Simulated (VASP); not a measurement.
# H2O on the (1 1 1) face of CdTe, part 2 of 10

Does H2O stick to the (1 1 1) face of CdTe, and does it stay whole? The molecule starts over a bridge site, upright. The start is a cell from a database of measured crystal structures.

VASP 6.6.1, plane waves and PAW; the level of theory is named at each step.

Still holding for the runs below: The gap is under twice the smearing width, so the edge states are partly filled and the run can't tell a small gap from a semimetal.

So far. Step 2 (Relaxing the slab): The run ended after 9 ionic steps, 0.413 eV below its first step, once the forces on the free atoms met EDIFFG = -0.03.

The database entry behind the starting cell differs from later determinations by our own check (an axis about 1.1 % short against later determinations), so it need not match the best structure at ambient conditions.

## Step 3: Vacuum level and density of states

Level of this step: PBE with D3(BJ); plane waves and PAW (Te, Cd) (VASP).

A static run writes the electrostatic potential without exchange and correlation (LVHAR), which is flat in the vacuum and gives the level to count from. The dipole correction cancels the field that unlike faces would set up across the vacuum.

INCAR

```
SYSTEM = CdTe
PREC = Normal
ENCUT = 400
EDIFF = 1E-06
NELM = 120
ISMEAR = 0
SIGMA = 0.05
LREAL = Auto
ALGO = Fast
GGA = PE
IVDW = 12
NBANDS = 109
LORBIT = 11
LWAVE = .FALSE.
LCHARG = .TRUE.
IDIPOL = 3
LDIPOL = .TRUE.
DIPOL = 0.5 0.5 0.435
LVHAR = .TRUE.
LVACPOTAV = .TRUE.
LELF = .TRUE.
NEDOS = 1500
```

POSCAR

```
CdTe
1.0
    9.0651089348      0.0000000000      0.0000000000
   -4.5325544674      7.8506146256      0.0000000000
    0.0000000000      0.0000000000     24.1921190319
Te Cd
8 8
Direct
    0.5000000000      0.0000000000      0.3364732100
    0.5000000000      0.5000000000      0.3364732100
    0.0000000000      0.0000000000      0.3364732100
    0.0000000000      0.5000000000      0.3364732100
    0.6666666700      0.8333333300      0.4992823952
    0.6666666700      0.3333333300      0.4992823952
    0.1666666700      0.8333333300      0.4992823952
    0.1666666700      0.3333333300      0.4992823952
    0.1666666700      0.8333333300      0.3747172300
    0.1666666700      0.3333333300      0.3747172300
    0.6666666700      0.8333333300      0.3747172300
    0.6666666700      0.3333333300      0.3747172300
    0.3333333300      0.6666666700      0.5278987698
    0.3333333300      0.1666666700      0.5278987698
    0.8333333300      0.6666666700      0.5278987698
    0.8333333300      0.1666666700      0.5278987698
```

KPOINTS

```
Automatic mesh
0
Gamma
2 2 1
0 0 0
```

The projector-augmented-wave data sets are Te and Cd (PBE family, release 64).

Launch:

```sh
$ mpirun -np 4 vasp_std
```

Output:

```text
[banner, memory and clock lines left out]
running    4 mpi-ranks, on    1 nodes
 distrk:  each k-point on    4 cores,    1 groups
 distr:  one band on    1 cores,    4 groups

 POSCAR found type information on POSCAR TeCd
 POSCAR found :  2 types and      16 ions
 LDA part: xc-table for (Slater+PW92), standard interpolation
|                                                                             |
|           W    W    AA    RRRRR   N    N  II  N    N   GGGG   !!!           |
|           W    W   A  A   R    R  NN   N  II  NN   N  G    G  !!!           |
|           W    W  A    A  R    R  N N  N  II  N N  N  G       !!!           |
|           W WW W  AAAAAA  RRRRR   N  N N  II  N  N N  G  GGG   !            |
|           WW  WW  A    A  R   R   N   NN  II  N   NN  G    G                |
|           W    W  A    A  R    R  N    N  II  N    N   GGGG   !!!           |
|                                                                             |
|     The number of bands has been changed from the values supplied in        |
|     The orbitals not found in the WAVECAR file will be initialized with     |
|     random numbers, which is usually adequate. For correlated               |
|     calculations, however, you should redo the groundstate calculation.     |
|     I found NBANDS = 109. Now, NBANDS = 112.                                |
|                                                                             |

 POSCAR, INCAR and KPOINTS ok, starting setup
 FFT: planning ... GRIDC
 FFT: planning ... GRID_SOFT
 FFT: planning ... GRID
 WAVECAR not read
 entering main loop
       N       E                     dE             d eps       ncg     rms          rms(c)
DAV:   1     0.977239625553E+03    0.97724E+03   -0.43031E+04   448   0.778E+02
DAV:   2     0.493642744236E+02   -0.92788E+03   -0.87910E+03   592   0.209E+02
DAV:   3    -0.355595466742E+02   -0.84924E+02   -0.84071E+02   520   0.673E+01
DAV:   4    -0.378865511346E+02   -0.23270E+01   -0.23228E+01   560   0.107E+01
DAV:   5    -0.379412715556E+02   -0.54720E-01   -0.54717E-01   544   0.174E+00    0.161E+01
RMM:   6    -0.342730279277E+02    0.36682E+01   -0.49273E+00   530   0.527E+00    0.129E+01
RMM:   7    -0.342153671386E+02    0.57661E-01   -0.11874E+00   558   0.218E+00    0.616E+00
RMM:   8    -0.342139180341E+02    0.14491E-02   -0.40636E-01   530   0.117E+00    0.268E+00
RMM:   9    -0.340486837818E+02    0.16523E+00   -0.57662E-02   536   0.538E-01    0.116E+00
RMM:  10    -0.340645419002E+02   -0.15858E-01   -0.39919E-02   565   0.328E-01    0.257E+00
RMM:  11    -0.340349510979E+02    0.29591E-01   -0.57664E-03   547   0.169E-01    0.386E-01
RMM:  12    -0.340353294354E+02   -0.37834E-03   -0.29973E-03   565   0.964E-02    0.308E-01
RMM:  13    -0.340355059355E+02   -0.17650E-03   -0.68204E-04   568   0.519E-02    0.216E-01
RMM:  14    -0.340353507678E+02    0.15517E-03   -0.17604E-04   578   0.273E-02    0.468E-02
RMM:  15    -0.340355165503E+02   -0.16578E-03   -0.44589E-05   568   0.134E-02    0.298E-02
RMM:  16    -0.340358241448E+02   -0.30759E-03   -0.33053E-05   565   0.117E-02    0.555E-02
RMM:  17    -0.340359637444E+02   -0.13960E-03   -0.16711E-05   552   0.772E-03    0.967E-03
RMM:  18    -0.340361879119E+02   -0.22417E-03   -0.19278E-05   549   0.700E-03    0.655E-02
RMM:  19    -0.340362098447E+02   -0.21933E-04   -0.30125E-06   480   0.340E-03    0.303E-02
RMM:  20    -0.340362490436E+02   -0.39199E-04   -0.35469E-06   493   0.304E-03    0.235E-03
RMM:  21    -0.340362598594E+02   -0.10816E-04   -0.54062E-07   435   0.134E-03    0.671E-03
RMM:  22    -0.340362673820E+02   -0.75225E-05   -0.17663E-07   409   0.908E-04    0.254E-03
RMM:  23    -0.340362726360E+02   -0.52540E-05   -0.14087E-07   401   0.802E-04    0.767E-04
RMM:  24    -0.340362733395E+02   -0.70356E-06   -0.19023E-08   307   0.444E-04
|                                                                             |
|           W    W    AA    RRRRR   N    N  II  N    N   GGGG   !!!           |
|           W    W   A  A   R    R  NN   N  II  NN   N  G    G  !!!           |
|           W    W  A    A  R    R  N N  N  II  N N  N  G       !!!           |
|           W WW W  AAAAAA  RRRRR   N  N N  II  N  N N  G  GGG   !            |
|           WW  WW  A    A  R   R   N   NN  II  N   NN  G    G                |
|           W    W  A    A  R    R  N    N  II  N    N   GGGG   !!!           |
|                                                                             |
|     Did not find any points to average over, which means that no vacuum     |
|     field-free region was found. Please increase the size of  your cell     |
|     in the dimension of the dipole correction to obtain accurate            |
|     workfunction values.                                                    |
|                                                                             |

   1 F= -.37933175E+02 E0= -.37925963E+02  d E =-.144245E-01
```

The job ended after 52 s (4 MPI ranks of Intel Xeon 6975P-C (Granite Rapids), shared host; peak memory 1.2 GiB; 3.4 min of CPU time).

OUTCAR, selected parts (step 3):

```text
The static configuration has the point symmetry C_3v.

 Found      2 irreducible k-points:

   k-points           NKPTS =      2   k-points in BZ     NKDIM =      2   number of bands    NBANDS=    112

   NELECT =     144.0000    total number of electrons

 dipolmoment           0.000000      0.000000     -1.050775 electrons x Angstroem

 E-fermi :  -1.8710

 k-point     1 :       0.0000    0.0000    0.0000
  band No.  band energies     occupation
    ...
     69      -2.8580      2.00000
     70      -2.8580      2.00000
     71      -1.9076      1.69875
     72      -1.9076      1.69874
     73      -1.8526      0.60252
     74      -1.2502      0.00000
     75      -1.2502      0.00000
     76      -1.2502      0.00000
     77      -0.4655      0.00000
     78      -0.2586      0.00000
    ...

 k-point     2 :       0.5000    0.0000    0.0000
  band No.  band energies     occupation
    ...
     68      -2.9406      2.00000
     69      -2.6644      2.00000
     70      -2.6644      2.00000
     71      -2.4892      2.00000
     72      -2.4892      2.00000
     73      -1.1132      0.00000
     74      -1.1132      0.00000
     75      -1.0355      0.00000
     76      -1.0355      0.00000
     77       0.0423      0.00000
    ...

 Edisp (eV)   -3.89690

  Total       8.99853     8.99853    -1.25902    -0.00000     0.00000    -0.00000
  in kB       8.37397     8.37397    -1.17163    -0.00000     0.00000    -0.00000
  external pressure =        5.19 kB  Pullay stress =        0.00 kB

 POSITION                                       TOTAL-FORCE (eV/Angst)
 -----------------------------------------------------------------------------------
      4.53255      0.00000      8.14000        -0.000000     -0.000000      0.170041
      2.26628      3.92531      8.14000        -0.000000     -0.000000      0.170041
      0.00000      0.00000      8.14000        -0.000000     -0.000000      0.170041
     -2.26628      3.92531      8.14000        -0.000000     -0.000000      0.170041
      2.26628      6.54218     12.07870         0.000000      0.000000      0.022894
      4.53255      2.61687     12.07870        -0.000000      0.000000      0.022894
     -2.26628      6.54218     12.07870         0.000000      0.000000      0.022894
      0.00000      2.61687     12.07870        -0.000000      0.000000      0.022894
     -2.26628      6.54218      9.06520         0.000000     -0.000000     -0.221241
      0.00000      2.61687      9.06520        -0.000000     -0.000000     -0.221241
      2.26628      6.54218      9.06520         0.000000     -0.000000     -0.221241
      4.53255      2.61687      9.06520        -0.000000     -0.000000     -0.221241
     -0.00000      5.23374     12.77099         0.000000      0.000000      0.028306
      2.26628      1.30844     12.77099         0.000000      0.000000      0.028306
      4.53255      5.23374     12.77099         0.000000     -0.000000      0.028306
      6.79883      1.30844     12.77099        -0.000000      0.000000      0.028306
 -----------------------------------------------------------------------------------
    total drift:                               -0.000017      0.000020     -0.130270

  FREE ENERGIE OF THE ION-ELECTRON SYSTEM (eV)
  ---------------------------------------------------
  free  energy   TOTEN  =       -37.9331750688 eV

  energy  without entropy=      -37.9187506083  energy(sigma->0) =      -37.92596284

 vacuum level on the upper side and lower side of the slab         0.946         3.619

 total charge
# of ion       s       p       d       tot
------------------------------------------
    1        1.365   2.018   0.018   3.401
    2        1.365   2.018   0.018   3.401
    3        1.365   2.018   0.018   3.401
    4        1.365   2.018   0.018   3.401
    5        1.366   2.048   0.026   3.440
    6        1.366   2.048   0.026   3.440
    7        1.366   2.048   0.026   3.440
    8        1.366   2.048   0.026   3.440
    9        0.487   0.308   9.520  10.315
   10        0.487   0.308   9.520  10.315
   11        0.487   0.308   9.520  10.315
   12        0.487   0.308   9.520  10.315
   13        0.520   0.300   9.523  10.343
   14        0.520   0.300   9.523  10.343
   15        0.520   0.300   9.523  10.343
   16        0.520   0.300   9.523  10.343
--------------------------------------------------
tot         14.952  18.699  76.348 109.998

[... 6 parts as in an earlier step ...]

[... 2 further parts left out ...]
```

This step gave:

| Property | Result |
| --- | --- |
| electronic cycles | 24 |
| Fermi energy | -1.871 eV |
| dipole moment | 0, 0, -1.051 e·Å |
| vacuum levels | 0.946, 3.619 eV |
| gap on the k-mesh | 0.05500 eV |
| least direct gap on the k-mesh | 0.05500 eV |

The density of states has structure finer than the step of the table below, so its rows give means over 1 eV, whole bins alone (the curve runs from -12.0 to 7.97 eV). Peaks (eV: height): total -9.9: 90.5, -9.7: 124, -8.1: 121, -3.7: 54.5; Te s -10.3: 20.4, -9.2: 3.17, -7.6: 4.48; Te p -3.7: 16.6, -2.4: 15.3, -1.1: 15.1, -0.8: 11.5; Cd s -5.5: 6.35, -4.5: 4.00, -4.1: 5.53, 3.0: 5.60; Cd p -3.7: 3.31, 0.9: 3.29, 4.7: 4.33, 5.0: 3.81.

Means over bins of 0.073 eV. Density of states against energy, zero at the valence-band top; means over each step; values in states/eV/cell:

```csv
energy (eV),total,Te s,Te p,Cd s,Cd p,Cd d
-11,0.956,0.544,0.00234,0.0349,0.00476,0.0650
-10,40.0,3.99,0.301,0.119,0.0801,31.5
-9,6.94,0.513,0.0270,0.0375,0.0182,5.76
-8,39.7,0.710,0.269,0.0687,0.0260,36.0
-7,0.165,0.0182,6.5e-4,7.5e-4,5.1e-4,0.130
-6,2.42,0.0192,0.545,0.556,0.0349,0.0688
-5,2.85,0.0604,0.636,0.658,0.0354,0.101
-4,13.2,0.272,3.50,1.71,0.478,0.395
-3,5.29,0.0119,2.02,0.0580,0.363,0.182
-2,11.2,0.140,3.83,0.475,0.689,0.419
-1,11.7,0.0833,4.51,0.120,0.534,0.306
0,1.82,0.0513,0.697,0.103,0.0772,0.0850
1,7.88,0.168,1.25,0.924,0.564,0.123
2,5.64,0.184,0.217,0.477,0.513,0.0965
3,13.5,0.360,1.58,1.39,0.564,0.192
4,16.2,0.183,1.12,0.480,1.10,0.283
5,20.2,0.174,0.988,0.206,1.81,0.357
6,9.82,0.139,0.524,0.156,0.674,0.145
7,6.02,0.0221,0.207,0.0179,0.177,0.0548
```

Zero at the Fermi level. The planar average of the electrostatic potential by height:

```csv
height (Å),planar average of the electrostatic potential (eV)
0,5.49
1,5.49
2,5.49
3,5.49
4,5.49
5,5.48
6,5.38
7,3.70
8,-9.68
9,-3.24
10,2.11
11,1.59
12,-13.0
13,-4.04
14,1.77
15,2.73
16,2.81
17,2.82
18,2.82
19,2.82
20,2.82
21,2.82
22,2.82
23,5.49
24,5.49
```

Density of states in the PAW spheres, an atom over height of the layer and energy from the Fermi level.

Values in states/eV, 22 rows by 4 columns, each cell a mean:
```
0.01 0.00 0.03 0.04
0.31 0.07 0.07 0.07
0.32 0.08 0.01 0.00
1.45 0.26 0.07 0.03
1.13 0.23 0.10 0.04
0.05 0.02 0.04 0.02
0.74 0.28 0.31 0.11
0.52 0.36 0.90 0.22
0.18 0.12 0.78 0.16
0.00 0.00 0.31 0.09
0.07 0.10 0.52 0.17
0.20 0.30 0.67 0.19
0.32 0.48 0.49 0.26
0.01 0.04 0.31 0.28
0.00 0.00 0.00 0.00
0.00 0.01 0.48 0.55
0.00 0.01 0.19 0.21
0.00 0.00 0.00 0.00
0.00 0.00 0.00 0.00
0.00 0.00 0.00 0.00
0.10 0.69 0.00 0.00
0.34 3.44 0.02 0.02
```
Columns: height of the layer (Å) from 8.1 to 12.8 (not evenly spaced); rows upwards: energy from the Fermi level (eV) from -7.9 to 0.5.

Force by atom:

```csv
atom,x (eV/Å),y (eV/Å),z (eV/Å),size
Te1,0.000,0.000,0.170,0.170
Te2,0.000,0.000,0.170,0.170
Te3,0.000,0.000,0.170,0.170
Te4,0.000,0.000,0.170,0.170
Te5,0.000,0.000,0.023,0.023
Te6,0.000,0.000,0.023,0.023
Te7,0.000,0.000,0.023,0.023
Te8,0.000,0.000,0.023,0.023
Cd9,0.000,0.000,-0.221,0.221
Cd10,0.000,0.000,-0.221,0.221
Cd11,0.000,0.000,-0.221,0.221
Cd12,0.000,0.000,-0.221,0.221
Cd13,0.000,0.000,0.028,0.028
Cd14,0.000,0.000,0.028,0.028
Cd15,0.000,0.000,0.028,0.028
Cd16,0.000,0.000,0.028,0.028
```

Valence density in the ca plane at fractional y = 0.333, with atoms of Te and Cd within 0.2 Å of it. It is the smooth field of the valence electrons, not physical close to the nuclei.

Ten steps, logarithmic in the rise over the least value, from '0' (-0.2 e/Å³) to '9' (8.4 e/Å³), each cell a mean:
```
22222222222222222333333333323333333332222222
22222222222222222333333333222333333332222222
22222222222222222333333333322333333332222222
22222222222222222333333333333333333332222222
22222222222222222233334433333344443332222222
22222222222222222233345654333444444332222222
22222222222222222233457886434444444333222222
22222222222222222233469997434440144333222222
22222222222222222233468986434442244333222222
22222222222222222233346765333444444333222222
22222222222222222233344443333344443332222222
22222222222222222333333333333333433332222222
22222222222222222333333333323333333332222222
22222222222222222333333333222333333332222222
22222222222222222333333333322333333332222222
22222222222222222333333333333333333332222222
22222222222222222233334433333344443332222222
22222222222222222233345654333444444332222222
22222222222222222233457886434444444333222222
22222222222222222233469997434440144333222222
22222222222222222233468986434442244333222222
22222222222222222233346765333444444333222222
22222222222222222233344443333344443332222222
22222222222222222333333333333333433332222222
```
Columns run along c (16.0 Å, from fractional 0.02 to 0.69 of the cell), rows up along a (9.1 Å). Atoms in or near the plane, at fractional coordinates: Te at (0.50, 0.67), Te at (0.50, 0.17), Cd at (0.37, 0.17), Cd at (0.37, 0.67).

Electrostatic potential energy in the ca plane at fractional y = 0.333, with atoms of Te and Cd within 0.2 Å of it. With pseudopotentials it is smooth inside the atoms' cores, unlike the true potential.

Ten even steps from '0' (-41 eV) to '9' (4 eV), each cell a mean:
```
99999999999999999999889999999998888899999999
99999999999999999999888999999998888899999999
99999999999999999999889999999998888899999999
99999999999999999999989999999988888899999999
99999999999999999999988888999887788999999999
99999999999999999999876667898741257899999999
99999999999999999999865556788400005899999999
99999999999999999999765556787200004899999999
99999999999999999999765556787200004899999999
99999999999999999999876666888510027899999999
99999999999999999999987778999865578999999999
99999999999999999999998899999988888999999999
99999999999999999999889999999998888899999999
99999999999999999999888999999998888899999999
99999999999999999999889999999998888899999999
99999999999999999999989999999988888899999999
99999999999999999999988888999887788999999999
99999999999999999999876667898741257899999999
99999999999999999999865556788400005899999999
99999999999999999999765556787200004899999999
99999999999999999999765556787200004899999999
99999999999999999999876666888510027899999999
99999999999999999999987778999865578999999999
99999999999999999999998899999988888999999999
```
Columns run along c (16.0 Å, from fractional 0.02 to 0.69 of the cell; values clipped at the 3rd and 97th percentile), rows up along a (9.1 Å). Atoms in or near the plane, at fractional coordinates: Te at (0.50, 0.67), Te at (0.50, 0.17), Cd at (0.37, 0.17), Cd at (0.37, 0.67).

ELF in the ca plane at fractional y = 0.333, with atoms of Te and Cd within 0.2 Å of it. It is the smooth field of the valence electrons, not physical close to the nuclei.

Ten even steps from '0' (0.00) to '9' (0.88), each cell a mean:
```
00000000000000013567777643100122332221100000
00000000000000124678887653100001222221100000
00000000000000123578887653100011222221100000
00000000000000012456766432101244443321100300
00000000000011001133443222113688876532100000
00000000000000000011222232125899998753100000
00000000000000000001122002227998889864210010
00000000000000000001230001227997589874211000
00000000000000000001231001227997689874210200
00000000000000000001122223226999999864210000
00000000000000000112222222114799998642100000
00000000000000001345554322111467665322100000
00000000000000013567777643100122332221100000
00000000000000124678887653100001222221100000
00000000000000123578887653100011222221100000
00000000000000012456766432101244443321100300
00000000000011001133443222113688876532100000
00000000000000000011222232125899998753100000
00000000000000000001122002227998889864210010
00000000000000000001230001227997589874211000
00000000000000000001231001227997689874210200
00000000000000000001122223226999999864210000
00000000000000000112222222114799998642100000
00000000000000001345554322111467665322100000
```
Columns run along c (16.0 Å, from fractional 0.02 to 0.69 of the cell), rows up along a (9.1 Å). Atoms in or near the plane, at fractional coordinates: Te at (0.50, 0.67), Te at (0.50, 0.17), Cd at (0.37, 0.17), Cd at (0.37, 0.67).

The map of layer states is cut here 0.5 eV above the Fermi level, so it leaves out the states above that.

The vacuum levels are read from the flat parts of the potential; the two faces differ by 2.67 eV, the step that the slab's dipole of -1.051 e·Å makes.

VASP counts the dipole in electrons times Å, so a positive number points the physical dipole along −c.

The program found no field-free point at its default tolerance, but its printed level agrees with the flat part of the planar average.

(Part 2 of 10 ends here.)

[Lines on the potential files, build, host, timing and source positions are cut from VASP's logs without a mark.]

[Logs are printed without paths, hosts, clocks, repeated set-up lines and the standing remarks that a program may print on its own settings, such as how far it seeks lower states.]

[Hosts, paths, dates, database ids (printed as entryN), source tags and the programs' standing remarks are cut or masked in the printed files.]

[Runs that stopped without an error message from VASP are left out.]

[In band tables of VASP the shares of atoms and orbitals are scaled to a sum of 1 inside the atoms' spheres.]
